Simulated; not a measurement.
An input:

```yaml
crystal:
  lattice:
    - [2.7312754374, 0.0, 0.0]
    - [0.0, 2.7312754374, 0.0]
    - [0.0, 0.0, 2.7312754374]
  atoms:
    - { symbol: Co, position: [0.0, 0.0, 0.0], spin: 0.693 }
    - { symbol: Co, position: [0.5, 0.5, 0.5], spin: -0.693 }
hamiltonian:
  xc: pbesol
  pseudopotentials:
    kind: paw
    paw:
      Co: "pseudopotentials/Co.paw"
basis:
  ecutwfc: 420
  fft_grid_basis: typed
kpoints:
  mp_grid: { grid: [19, 19, 19], shift: [0, 0, 0] }
magnetization:
  spin_polarized: true
scf:
  occupations: { method: fermi_dirac, width: 0.05 }
```

and its output:

```
Warning: the record states the generating functional pbe (its physics header spells it `PBE`), which answers neither for hamiltonian.xc's functional nor for the pbesol family's — results may be inconsistent (PPs are generated against a specific XC)
Engine: dft, aarch64-unknown-linux-gnu
Pseudopotentials: kind: paw
Pseudopotential: Co, paw, valence charge 17, recommended cutoff 420 eV (normal) 
Functional definition: PBEsol
  exchange = pbesol_x
  correlation = pbesol_c
Crystal: 2 atoms, lattice volume = 20.375 Å³
Basis set: ecut = 420 eV, 389 PW (Γ)
Bands: 22, of which v1, the nominal top of the filled ones, is band 17 counted from 1 (16 counted from 0)
Symmetry: 48 space group operations
Space group: Pm-3m (ITA 221), of the structure as read, at distance tolerance 2.7e-5 Å
Magnetic group: BNS 221.97 (UNI 1599), of the structure as read, at distance tolerance 2.7e-5 Å
k-points: 220 of 6859
Non-local potential: Co, projectors of the file, l = 0: 3, l = 1: 2, l = 2: 3, l = 3: 1
PAW form: soft (Blöchl's): semilocal exchange-correlation on the pseudo side does not see the compensation charge
PAW frozen core: Co, regenerated for the run's functional, and the local potential with it (the file was generated under x = pbe(κ = 0.804, μ = 0.2195149727645171), c = pbe(β = 0.06672455060314922))
PAW one-centre angular grid: Co, 590 points (default); XC on 64 Gauss nodes
Initial density: superposition of atomic densities (chi_scale 0.1, normalization cell)
Starting moments: Σ|m| = 1.386 μB on 2 of 2 sites
Starting magnetic order: antiferromagnet; a translation exchanges its spin sublattices: spin-degenerate at every k-point
Initial wavefunctions: pseudopotential atomic-orbital guess
Functional: x = pbesol(κ = 0.804, μ = 0.12345679012345678), c = pbesol(β = 0.046)
SCF iter   1: F=—  HF=-10184.659226 eV  |F-HF|=—  |Δ(HF+E_count)|=         —  Δρ=9.28e-2 (↑9.28e-2 ↓9.28e-2)  dr2=3.08e0  dr2_m=3.63e-1  M=0.000 μB ∫|m|=1.783 μB  β_m=0.30  ethr=3.10e-3  ⟨swp⟩=5.0  Hψ=18128  notcnv=0
Mixer restart at iter 1: flushing history
SCF iter   2: F=—  HF=-10183.645035 eV  |F-HF|=—  |Δ(HF+E_count)|=    1.01e0  Δρ=3.76e-2 (↑3.76e-2 ↓3.76e-2)  dr2=2.54e-1  dr2_m=1.84e-1  M=0.000 μB ∫|m|=1.777 μB  β_m=0.37  ethr=3.10e-3  ⟨swp⟩=2.7  Hψ=10059  notcnv=0
SCF iter   3: F=—  HF=-10184.401660 eV  |F-HF|=—  |Δ(HF+E_count)|=   7.57e-1  Δρ=1.15e-2 (↑1.15e-2 ↓1.15e-2)  dr2=9.15e-3  dr2_m=1.62e-2  M=0.000 μB ∫|m|=1.681 μB  β_m=0.50  ethr=7.47e-4  ⟨swp⟩=2.0  Hψ=6035  notcnv=0
SCF iter   4: F=—  HF=-10184.999924 eV  |F-HF|=—  |Δ(HF+E_count)|=   5.98e-1  Δρ=1.18e-2 (↑1.18e-2 ↓1.18e-2)  dr2=5.73e-2  dr2_m=2.35e-3  M=0.000 μB ∫|m|=1.579 μB  β_m=0.50  ethr=2.69e-5  ⟨swp⟩=2.3  Hψ=9762  notcnv=0
SCF iter   5: F=—  HF=-10185.205304 eV  |F-HF|=—  |Δ(HF+E_count)|=   2.05e-1  Δρ=3.60e-3 (↑3.60e-3 ↓3.60e-3)  dr2=2.48e-3  dr2_m=1.69e-3  M=0.000 μB ∫|m|=1.478 μB  β_m=0.62  ethr=2.69e-5  ⟨swp⟩=2.4  Hψ=10009  notcnv=0
...
iter 1 solved again at ethr=8.92e-12 eV; its pass at ethr=3.10e-3 eV (dr2=3.03e-9 eV) is discarded
SCF iter   1: F=—  HF=-10185.745863 eV  |F-HF|=—  |Δ(HF+E_count)|=         —  Δρ=3.56e-6 (↑3.56e-6 ↓6.42e-7)  dr2=3.04e-9  dr2_m=4.39e-10  M=-3.386 μB ∫|m|=3.603 μB  β_m=0.30  ethr=8.92e-12  ⟨swp⟩=1.1  Hψ=38181  notcnv=0
SCF iter   2: F=-10185.745863 eV  HF=-10185.745863 eV  |F-HF|=3.78e-8  |Δ(HF+E_count)|=   2.14e-9  Δρ=1.19e-5 (↑1.19e-5 ↓4.36e-6)  dr2=4.11e-8  dr2_m=2.67e-9  M=-3.386 μB ∫|m|=3.603 μB  ethr=8.92e-12  ⟨swp⟩=2.5  Hψ=19468  notcnv=0
SCF 4 converged in 2 iterations: F = -10185.745863 eV  dr2 = 4.11e-8
WARN: the starting moments were not kept: 1 of 2 ended reversed and 1 kept their direction, counting a site from 0.1 of the cell's largest site moment. The largest reversed, site 0 (counted from 0, in the order of the report's site_moments_mub), started with +0.693 μB and closes at -1.7e0 μB in its sphere. The starting moments cancel, and the net magnetisation is 3.4e0 μB in size, over 0.1 of its absolute magnetisation of 3.6e0 μB. The SCF closed on another magnetic arrangement than the starting moments describe; that does not show which of the two is lower. This SCF took its magnetisation from a saved state (the deck's checkpoint.read, a session's seed or a resume), or from the single point or search that the run made first, and not from the starting moments. Where the run's atoms have moved since that state, how it is taken is a key of its own (checkpoint.density_extrapolation: follow_atoms, where typed, takes the whole of its magnetisation to them with its atoms, but for some exceptions; the density_extrapolation keyword of a session's seed is the same key). To be rid of a resumed run's state, run its deck in a fresh run directory. To be rid of the state of a single point that the run made first, give starting moments in the input or, where a deck that gives them still makes one, type scf.lower_state_search: off. To try another start, run it without that state.
SCF converged after 2 iterations
Magnetization: -3.3862 μB (15.3069 up, 18.6931 down)
Absolute magnetization: 3.6037 μB (∫|ρ↑−ρ↓|, with the PAW one-centre terms)
Spin contamination: 0.0426 ħ² per cell (⟨S²⟩ above its minimum at these occupations)
Per-site moments (μB) at R_I (Å): [(-1.742310512685251, 0.9757084893273525), (-1.7423643588906095, 0.9757084893273525)]
Free energy (F): -10185.745863 eV
Harris-Foulkes:  -10185.745863 eV  (|F-HF|=3.78e-8)
Internal energy: -10185.721729 eV  (E = F + TS)
E sigma→0 (E₀):  -10185.733796 eV
Entropy (-TS):   -0.024134 eV (-12.067 meV/atom)
Fermi energy:    20.332187 eV
--- Per-component energies (eV) ---
  E_band       = -444.424181
  E_kinetic    = 910.721039
  E_local      = -5481.301038  (includes V_loc(G=0)·N_el)
  E_nonlocal   = 912.041034
  E_hartree    = 2299.797900
  E_xc         = -316.802176
  E_vxc        = -410.759837  (∫ρ·V_xc dr)
  E_paw        = -2965.651109  (= ΣΔE_a)
  E_vpaw       = -974.721499  (= ΣTr[D̂ρ^β])
  E_aug_tail   = 0.000134  (compensation charges beyond the density's cutoff)
  E_ewald      = -5544.904352
  E_core_change = 0.376838  (= ΣΔE_core)
  E_smearing   = -0.024134  (= −TS)
  E_closure    = -0.000000  (closes the sum)
  Σ components = -10185.745863   (vs F -10185.745863, Δ=0.00e0)
--- Band table (eV; the first three rows and the last of 440) ---
  k-point 0 ↑: bands = ["-73.7785", "-73.6329", "-37.2853", "-37.2853", "-37.2853", "-36.9643", "-36.9643", "-36.9643", "10.6047", "15.9620", "15.9620", "18.6938", "18.6938", "18.6938", "20.6262", "20.6262", "21.4428", "21.4428", "21.4428", "30.3168", "30.3168", "30.3168"]
  k-point 1 ↑: bands = ["-73.7774", "-73.6338", "-37.2852", "-37.2831", "-37.2831", "-36.9684", "-36.9663", "-36.9663", "10.6666", "15.9847", "15.9916", "18.6916", "18.6916", "18.7117", "20.5934", "20.6390", "21.3793", "21.3793", "21.4232", "29.9155", "30.4445", "30.4445"]
  k-point 2 ↑: bands = ["-73.7740", "-73.6364", "-37.2842", "-37.2762", "-37.2762", "-36.9806", "-36.9724", "-36.9724", "10.8511", "16.0485", "16.0798", "18.6862", "18.6862", "18.7648", "20.4960", "20.6763", "21.2011", "21.2011", "21.3649", "28.9290", "30.8157", "30.8157"]
  k-point 219 ↓: bands = ["-75.7945", "-75.7944", "-39.2654", "-39.2486", "-39.2486", "-39.2144", "-39.2144", "-39.1976", "16.0146", "16.0940", "16.0940", "16.2275", "16.2275", "16.2785", "18.7078", "18.7078", "18.7083", "18.7083", "27.4635", "28.1531", "28.1531", "29.2701"]
```

The run behind this (2 atoms in its input) needed 88 s of wall time on 2 threads of Arm Neoverse V2. The host was shared, so the time is rough. The program was a development build.
